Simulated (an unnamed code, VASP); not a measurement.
## Two plane-wave programs on Co

```xyz
4
Lattice="2.4145 0.0000 0.0000 -1.2072 2.0910 0.0000 0.0000 0.0000 7.8594" Properties=species:S:1:pos:R:3 pbc="T T T"
Co    1.2072    2.0910    7.8594
Co    1.2072    2.0910    3.9297
Co    0.0000    1.3940    1.9649
Co    1.2072    0.6970    5.8946
```

Alike in both runs: functional PBEsol; k mesh 14 × 14 × 4; occupations fermi-dirac, width 0.1 eV; no spin polarisation.

The unnamed code relaxed the structure, and its values are those at the end. VASP's run is a single point on that final structure, the one shown.

```csv
,VASP,unnamed code
version,VASP 6.6.1,unnamed code
potentials or method,"VASP PAW PBE potentials, release 64 (Co)","plane waves (420 eV) with PAW, scalar-relativistic"
plane-wave cutoff (eV),520,420
valence electrons in the cell,36,68
```

VASP gave:

```
pressure (GPa) : -1.1
```

Task: Which values does the unnamed code return?

Result: Pressure (GPa): 0.0.

The two sets of potentials don't hold the same shells in valence. The unnamed code warned: «pseudo_functional_mismatch».

Caveats: the PAW data sets were made with another functional, which shifts forces and pressure a little (VASP); the run has no spin polarisation. Spin polarisation is off, so any magnetic state and its effect on volume and gap are missing.

Run times:

- unnamed code: 34 s of wall time on 2 threads of an Intel Xeon Platinum 8375C (Ice Lake), started by `dft run input.yaml --threads 2 --pin off --max-ram 5120MiB --backend cpu --events-out ev --progress --plain --runs-dir out`.

Each time is that of a single run on a shared host, so it is rough. The unnamed code's time covers its whole relaxation, of 8 steps. The unnamed code was a development build.
